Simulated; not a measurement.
The elements of this relaxed trial crystal are hidden behind letters.

```
lattice vectors (Å)
   3.4340   -1.8937    0.0000
   3.4340    1.8937    0.0000
  -3.2294    0.0000    8.4805
fractional positions
X 0.1703 0.1703 0.7825
X 0.4401 0.4401 0.6208
X 0.5599 0.5599 0.3792
X 0.8297 0.8297 0.2175
Z 0.0000 0.0000 0.0000
```

Method: DFT PBE, scalar-relativistic, plane waves, PAW. Settings of the last relaxation (5-atom cell): 420 eV, 10×10×4 k points, Gaussian smearing of 0.10 eV, no spin polarisation.

| Item | Value |
| --- | --- |
| Space group | C2/m (No. 12) |
| Conventional cell | a = 6.868 Å, b = 3.787 Å, c = 9.075 Å, β = 110.8° |
| Volume per atom | 22.06 Å³ |
| Density | 5.70 g/cm³ |
| Energy over the elements | +0.07 eV/atom |
| Gap on the 10×10×4 mesh of the 5-atom cell | 0 eV (a metal) |

Energies are uncorrected and count from the elements' standard states at the same level.

Q: X is a p-block element of period 4 and Z is a p-block element of period 4. Which elements are they?

A: X = As, Z = Se, so the formula is As4Se. Density times volume gives a mean mass of 5.70 × 22.06/1.6605 = 75.7 u per atom, and this set has 75.7 u. As on its first site has 2 As at 2.57 Å, 1 Se at 2.63 Å, 1 As at 2.74 Å and 2 Se at 3.07 Å; As on its second site is surrounded by 4 As at 2.57–2.74 Å; Se is surrounded by 2 As at 2.63 Å and 4 As at 3.07 Å. Other sets within the hints have nearly the same mass, so mass alone doesn't settle it; this one was computed.

A structure relaxed within its symmetry needn't be a true minimum.

Timing: of two of the runs behind this (PBE cell relaxation; inputs of 5 atoms), the shorter took 58 s of wall time and the longer 3.1 min, on one thread of Intel Xeon 6975P-C (Granite Rapids). Launch command: `dft run input.yaml --threads 1 --pin off --max-ram 2560MiB --backend cpu --events-out ev --progress --plain --runs-dir out`. The hosts were shared with other jobs. The program was a development build.
